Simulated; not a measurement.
**Zn-67 NMR of the central transition in K₂ZnCl₄**

Cell: an entry of the Crystallography Open Database (COD; perhaps a calculated or model structure), its atoms then relaxed with PBE in this cell.

```
CELL_PARAMETERS angstrom
9.04600 0.00000 0.00000
0.00000 6.88200 0.00000
0.00000 0.00000 12.57900
ATOMIC_POSITIONS crystal
K 0.62133 0.75000 0.57352
K 0.37867 0.25000 0.42648
K 0.12133 0.75000 0.92648
K 0.87867 0.25000 0.07352
K 0.47526 0.75000 0.17681
K 0.52474 0.25000 0.82319
K 0.97526 0.75000 0.32319
K 0.02474 0.25000 0.67681
Zn 0.21942 0.75000 0.57108
Zn 0.78058 0.25000 0.42892
Zn 0.71942 0.75000 0.92892
Zn 0.28058 0.25000 0.07108
Cl 0.33011 0.00837 0.64872
Cl 0.66989 0.50837 0.35128
Cl 0.83011 0.49163 0.85128
Cl 0.16989 0.99163 0.14872
Cl 0.66989 0.99163 0.35128
Cl 0.33011 0.49163 0.64872
Cl 0.16989 0.50837 0.14872
Cl 0.83011 0.00837 0.85128
Cl 0.97126 0.75000 0.58403
Cl 0.02874 0.25000 0.41597
Cl 0.47126 0.75000 0.91597
Cl 0.52874 0.25000 0.08403
Cl 0.30422 0.75000 0.39973
Cl 0.69578 0.25000 0.60027
Cl 0.80422 0.75000 0.10027
Cl 0.19578 0.25000 0.89973
```

Atoms are numbered from 1 in the order listed; like atoms form one site, named after its first atom.

The numbers come from a DFT calculation (r2SCAN, plane waves and PAW, scalar-relativistic, 500 eV cutoff, Γ-centred 3×4×3 k-points, Fermi–Dirac smearing 0.02 eV).

Zn-67 has I = 5/2 and Q = 122.0 mb (Pyykkö 2018); at 28.2 T its Larmor frequency is ν₀ = 75.3 MHz. Only the quadrupole interaction is simulated: positions count from each site's isotropic chemical shift, and J coupling is left out, as are shift anisotropy and dipolar coupling, which fast spinning averages.

Simulated pattern of one Zn site (fast magic-angle spinning, Gaussian broadening 0.2 kHz):

(offset (kHz), height): (-3.784, 0), (-3.620, 5), (-3.457, 9), (-3.293, 9), (-3.129, 10), (-2.965, 10), (-2.801, 14), (-2.637, 30), (-2.473, 42), (-2.310, 51), (-2.146, 75), (-1.982, 97), (-1.818, 80), (-1.654, 71), (-1.490, 69), (-1.327, 72), (-1.163, 81), (-0.999, 100), (-0.835, 92), (-0.671, 71), (-0.507, 61), (-0.343, 51), (-0.180, 21), (-0.016, 1)

Question: Which |C_Q| and η does the pattern imply?

Answer: The pattern spans 3.43 kHz before broadening and its centre of gravity is at -1.48 kHz, which fixes P_Q; the places of the horns and steps fix η. That gives P_Q = 4.32 MHz, |C_Q| = 4.22 MHz and η = 0.36. The sign of C_Q can't be read from the pattern.

With these PAW files V_zz is typically within 2 to 3 % of all-electron values, but misses above 10 % occur on Zn.

Hardware: 1 thread of Arm Neoverse V2 (aarch64; 8 cores open to the job, memory cap 3.0 GiB, no GPU), a shared host with a load of 0.3 a core. Wall time 3.9 min, CPU time 3.9 min, peak memory 2.9 GiB.
